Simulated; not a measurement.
# Y₄Sc₂O₉ (B-type sites, Cm) by several functionals

All numbers come from an electronic-structure code. Non-magnetic throughout. Whether this structure exists isn't addressed.

The cell is Y₄Sc₂O₉ on the sites of the B-type structure (relaxed group Cm); cell and atoms were relaxed with r2SCAN. The symmetry is Cm (No. 8, monoclinic); a = 13.791 Å, b = 3.384 Å, c = 8.422 Å, β = 100.7° in the conventional setting, 12.88 Å³ an atom. Y is surrounded by 7 O at 2.22–2.49 Å; Y is surrounded by 7 O at 2.20–2.51 Å; Y is surrounded by 6 O at 2.20–2.37 Å; Y is surrounded by 7 O at 2.21–2.54 Å; Sc is surrounded by 6 O at 2.04–2.30 Å; Sc is surrounded by 6 O at 2.06–2.38 Å; O is surrounded by 1 Sc at 2.09 Å and 4 Y at 2.40–2.41 Å; O is surrounded by 3 Sc at 2.06–2.17 Å and 1 Y at 2.30 Å (further sites aren't listed).

```yaml
crystal:
  lattice:
    - [6.89555, -1.69192, -0.02309]
    - [6.89555, 1.69192, -0.02309]
    - [-1.52982, 0.00000, 8.28204]
  atoms:
    - { symbol: Y, position: [0.36722, 0.36722, 0.51400] }
    - { symbol: Y, position: [0.63741, 0.63741, 0.48378] }
    - { symbol: Y, position: [0.96730, 0.96730, 0.18055] }
    - { symbol: Y, position: [0.30707, 0.30707, 0.86488] }
    - { symbol: Sc, position: [0.69188, 0.69188, 0.13511] }
    - { symbol: Sc, position: [0.03029, 0.03029, 0.81734] }
    - { symbol: O, position: [0.87909, 0.87909, 0.72077] }
    - { symbol: O, position: [0.16494, 0.16494, 0.97205] }
    - { symbol: O, position: [0.21436, 0.21436, 0.61828] }
    - { symbol: O, position: [0.53767, 0.53767, 0.67670] }
    - { symbol: O, position: [0.47548, 0.47548, 0.34895] }
    - { symbol: O, position: [0.48879, 0.48879, 0.99276] }
    - { symbol: O, position: [0.81655, 0.81655, 0.03667] }
    - { symbol: O, position: [0.79185, 0.79185, 0.36577] }
    - { symbol: O, position: [0.13009, 0.13009, 0.27240] }
```

Band edges at fixed r2SCAN geometry:
```json
{"level": "PBE", "k mesh": "8×8×4", "gap (eV)": "3.81", "kind": "indirect", "edges": "Γ → Y₂", "least direct gap (eV)": "4.00"}
{"level": "PBE+SOC", "k mesh": "8×8×4", "gap (eV)": "3.80", "kind": "indirect", "edges": "Γ → Y₂", "least direct gap (eV)": "4.00"}
{"level": "r2SCAN", "k mesh": "8×8×4", "gap (eV)": "4.32", "kind": "indirect", "edges": "Γ → Y₂", "least direct gap (eV)": "4.51"}
{"level": "HSE06", "k mesh": "4×4×2", "gap (eV)": "5.40", "kind": "indirect", "edges": "Γ → Y₂", "least direct gap (eV)": "5.63"}
{"level": "PBE0", "k mesh": "4×4×2", "gap (eV)": "6.15", "kind": "indirect", "edges": "Γ → Y₂", "least direct gap (eV)": "6.38"}
```
PBE: smearing of 0.02 eV; the others have fixed occupations.
Wave cutoffs: 420 eV, 500 eV (r2SCAN).

The HSE06 gap is indirect, 5.40 eV (Γ to Y₂), below the direct gap of 5.63 eV at k = (3/8, 3/8, -1/4). Spin-orbit coupling changes the PBE gap by 0.00 eV, to 3.80 eV.

r2SCAN covers 32 % of the step from PBE to HSE06. Spin-orbit coupling moves the least or the direct gap by up to 0.01 eV, so it can be left out where a tenth of an eV counts. All these functionals give a gap of the same kind, indirect.

r2SCAN (ground state on 6×6×4): The clamped-ion dielectric constant comes out as a tensor with principal values 4.08, 4.27, 4.29. Born charges, averaged over directions: Y +3.72 to +3.82, Sc +3.70 to +3.79, O -2.54 to -2.47 e. The program notes that the ground state's band table doesn't vouch for all the bands that the response reads.

Only the levels marked +SOC include spin-orbit coupling.

Coordinates of k points refer to the reciprocal vectors of the primitive cell of the runs.

The meshes of the hybrids are coarse, so their gaps aren't converged to the digits shown.

Time and hardware: 8 timed runs behind this (inputs of 15 atoms) needed 15 s to 4.8 min of wall time each (median 1.9 min), on one NVIDIA H100 GPU, with 2 threads of AMD EPYC 7R13 (Zen 3). For example: PBE band structure, 15 s; r2SCAN relaxation, 60 s; r2SCAN single point, 83 s; PBE0 single point, 2.3 min; HSE06 single point, 2.9 min; PBE relaxation, 3.9 min. This isn't a like-for-like benchmark. The hosts were shared, and the program was a development build.
